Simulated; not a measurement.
The elements of this relaxed trial crystal are hidden behind letters.

```
lattice vectors (Å)
   6.8789    0.0000    0.0000
  -3.4394    5.9573    0.0000
   0.0000    0.0000    6.1292
fractional positions
X 0.6667 0.3333 0.5000
X 0.3333 0.6667 0.5000
Z 0.6667 0.3333 0.0000
Z 0.3333 0.6667 0.0000
Q 0.0000 0.6939 0.7462
Q 0.3061 0.0000 0.2538
Q 0.6939 0.6939 0.2538
Q 0.3061 0.3061 0.7462
Q 0.0000 0.3061 0.2538
Q 0.6939 0.0000 0.7462
```

Method: DFT PBE, scalar-relativistic, plane waves, PAW. Settings of the last relaxation (10-atom cell): 420 eV, 6×6×6 k points, Gaussian smearing of 0.10 eV, no spin polarisation.

| Quantity | Value |
| --- | --- |
| Space group | P-31m (No. 162) |
| Conventional cell | a = 6.879 Å, c = 6.129 Å |
| Volume per atom | 25.12 Å³ |
| Density | 6.92 g/cm³ |
| Formation energy | −0.49 eV/atom |
| Gap on the 6×6×6 mesh of the 10-atom cell | 0 eV (a metal) |

Energies are uncorrected and count from the elements' standard states at the same level.

Task: X is a d-block element of period 4, Z is a d-block element of period 5 and Q is a p-block element of period 5. Which elements are they?

Result: X = Ti, Z = Nb, Q = Te, so the formula is TiNbTe3. Density times volume gives a mean mass of 6.92 × 25.12/1.6605 = 104.7 u per atom, and this set has 104.7 u. Around Ti lie 6 Te at 2.83 Å and 2 Nb at 3.06 Å; around Nb lie 6 Te at 2.85 Å and 2 Ti at 3.06 Å; Te has 2 Ti at 2.83 Å and 2 Nb at 2.85 Å. Other sets within the hints have nearly the same mass, so mass alone doesn't settle it; this one was computed.

Spin–orbit coupling, which can matter for Te, is left out. A structure relaxed within its symmetry needn't be a true minimum. Another cell of the same search, in P2_1/m, lies 79 meV/atom lower, so this cell isn't the stable form at this level.

Wall times with 10 atoms in the input, where recorded: PBE single point, 53 s; PBE cell relaxation (3 runs), 58 s to 7.1 min each. They ran on one thread of Intel Xeon Platinum 8488C (Sapphire Rapids). Launch command: `dft run input.yaml --threads 1 --pin off --max-ram 2560MiB --backend cpu --events-out ev --progress --plain --runs-dir out`. This isn't a like-for-like benchmark. The hosts were shared with other jobs. The program was a development build.
